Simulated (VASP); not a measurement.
# Find the fault: TlCl, ionisation energy of a molecule

TlCl, molecule in box, 2 atoms in the cell. PBE; PAW potentials Cl, Tl_d (PBE set).

The run ends normally, but its results are wrong: vertical ionisation energy 8.989 in place of 9.697 eV.

The input:

INCAR.step1:
```
SYSTEM = TlCl
PREC     = Accurate       ! precision mode
ENCUT    = 340            ! plane-wave cutoff, eV
EDIFF    = 1E-6           ! SCF threshold, eV
ISMEAR   = 0              ! smearing method
SIGMA    = 0.01           ! smearing width, eV
LREAL    = .False.        ! projectors in reciprocal space
LASPH    = .True.         ! aspherical terms in the spheres
ALGO     = Normal         ! electronic algorithm
NELM     = 120            ! most SCF steps
LWAVE    = .False.        ! write WAVECAR
LCHARG   = .False.        ! write CHGCAR
GGA      = PE             ! functional
ISYM     = 0            
IDIPOL   = 4            
DIPOL    = 0.5 0.5 0.5  
LDIPOL   = .True.        
```

INCAR.step2, as INCAR.step1 but for:
```
- NELM = 120
+ NELM = 200
+ ISPIN = 2
+ MAGMOM = 0.50 0.50
+ NUPDOWN = 1
+ NELECT = 19.0
```

KPOINTS:
```
Automatic mesh
0
Gamma
  1 1 1
  0 0 0
```

POSCAR:
```
TlCl
1.0
    4.5300000000      0.0000000000      0.0000000000
    0.0000000000      4.5300000000      0.0000000000
    0.0000000000      0.0000000000      4.5300000000
Cl Tl
1 1
Direct
    0.5000000019      0.4999999980      0.2205252151
    0.4999999981      0.5000000020      0.7794747849
```

Commands (each step's output is kept before the next begins):
```
cat potpaw_PBE.64/Cl/POTCAR potpaw_PBE.64/Tl_d/POTCAR > POTCAR
cp INCAR.step1 INCAR
mpirun -np 4 vasp_gam > vasp.out
rm WAVECAR CHG
cp INCAR.step2 INCAR
mpirun -np 4 vasp_gam > vasp.out
```

## Answer

Cause: box far too small (2 Å between images). The molecule overlaps its periodic images.

Vacuum between images (Å): 2 becomes 10.

Changes that mend it:
```
(POSCAR)
-    4.5300000000      0.0000000000      0.0000000000
-    0.0000000000      4.5300000000      0.0000000000
-    0.0000000000      0.0000000000      4.5300000000
+   12.5300000000      0.0000000000      0.0000000000
+    0.0000000000     12.5300000000      0.0000000000
+    0.0000000000      0.0000000000     12.5300000000
-    0.5000000019      0.4999999980      0.2205252151
-    0.4999999981      0.5000000020      0.7794747849
+    0.5000000007      0.4999999993      0.3989608320
+    0.4999999993      0.5000000007      0.6010391680
```

The working inputs serve as the yardstick here. Their own meshes and cutoffs needn't be converged.

Run times: 3 timed runs behind this (inputs of 2 atoms) took 6.2 s to 19 min of wall time each, on 4 MPI ranks of AMD EPYC 9R45 (Zen 5). Of these: PBE relaxation, 19 min. The hosts were shared, so the times are rough.
